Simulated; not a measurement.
**What internal relaxation does to the elastic constants of Ga₂SbP**

All numbers below come from DFT PBEsol, scalar-relativistic, plane waves, PAW. Plane waves to 420 eV; Γ-centred k mesh 12×12×6; Fermi-Dirac smearing of 0.15 eV. No spin polarisation.

Equilibrium structure at this level:
```
Ga Sb P
1.0
     4.06646    0.00000    0.00000
    -2.03323    3.52166    0.00000
     0.00000    0.00000    6.74385
Ga Sb P
2 1 1
Direct
  0.00000 0.00000 0.52477
  0.66667 0.33333 0.97781
  0.66667 0.33333 0.37067
  0.00000 0.00000 0.87475
```

The cell was built by swapping an element in a database structure (itself possibly hypothetical) and relaxing; it need not be the stable form of this composition. In a metal, frequencies and elastic constants depend on the k mesh and the smearing, soft modes and shear constants most. Spin–orbit coupling is left out, which matters for heavy elements. A semilocal functional can close a gap that the real compound has.

Clamped-ion constants (GPa, Voigt order; atoms follow the strain homogeneously):
C11 = 138.7, C12 = 31.4, C13 = 17.1, C14 = -9.4, C22 = 138.7, C23 = 17.1, C24 = 9.4, C33 = 166.6, C44 = 39.7, C55 = 39.7, C56 = -9.5, C66 = 53.7 GPa; the others vanish.

Task: What are the constants once the atoms relax in each strained cell?

Result:
```
109.1  42.2  29.9  -0.2   0.0   0.0
 42.2 109.1  29.9   0.2   0.0   0.0
 29.9  29.9 140.5   0.0   0.0   0.0
 -0.2   0.2   0.0  29.6   0.0   0.0
  0.0   0.0   0.0   0.0  29.6  -0.2
  0.0   0.0   0.0   0.0  -0.2  33.4
```
The Voigt shear modulus goes from 51.9 to 35.6 GPa and the Voigt bulk modulus from 63.9 to 62.5 GPa. Relaxation subtracts ΛᵀK⁻¹Λ/V, with Λ the forces that a strain puts on the atoms and K the zone-centre force constants. At a stable cell this can only lower the diagonal constants, and it acts only for strains that share their symmetry with an optical mode; elsewhere, and where the coupling is weak, the constants hardly move.

Cost: 2 runs of about 52 core-minutes in all, on Intel Xeon Platinum 8259CL (Skylake/Cascade Lake), Arm Neoverse V1 (shared hosts).